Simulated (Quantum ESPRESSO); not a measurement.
The system is GaAs.

```
CELL_PARAMETERS angstrom
3.60640 0.00000 0.00000
-1.80320 3.12324 0.00000
0.00000 0.00000 3.57319
ATOMIC_POSITIONS crystal
Ga 0.33333 0.66667 0.50000
As 0.00000 0.00000 0.00000
```

The cell was built by a generator and needn't be a form met in nature.

```yaml
Program: Quantum ESPRESSO 7.5
Task: single point
Functional: PBE
Potentials_or_basis: SSSP 1.3 efficiency PBE
Cutoff: 952 eV
Density_cutoff: 7619 eV
k_mesh: 9 × 9 × 8
Occupations: fermi-dirac, width 0.05 eV
Spin: no spin polarisation
```

On this cell: pressure -0.5 GPa; largest force under 0.003 eV/Å; band gap on the k mesh none (metal or under the smearing width).

The same run follows on a disturbed copy (atoms moved at random, drawn with an rms of 0.05 Å):

```
Ga As
1.0
     3.60640    0.00000    0.00000
    -1.80320    3.12324    0.00000
     0.00000    0.00000    3.57319
Ga As
1 1
Direct
  0.32821 0.67371 0.50717
  0.00716 0.00117 0.01149
```

What changes?

The energy (extrapolated to zero smearing) moves by +1.8 meV/atom; pressure -0.5 GPa; largest force 0.131 eV/Å; band gap on the k mesh none (metal or under the smearing width).

Forces in eV/Å, atoms in the order of the input:
```
Ga   0.118 -0.050  0.024
As  -0.118  0.050 -0.024
```

Stress tensor (GPa, compression positive):
```
 1.05 -0.44  0.05
-0.44  0.74 -0.02
 0.05 -0.02 -3.22
```

Of two timed runs behind this (PBE single point; inputs of 2 atoms), the shorter took 75 s of wall time and the longer 4.8 min, on one thread of Arm Neoverse V1. Launch command of the longer: `OMP_NUM_THREADS=1 pw.x -in pw.in > pw.out`. The hosts were shared with other jobs.
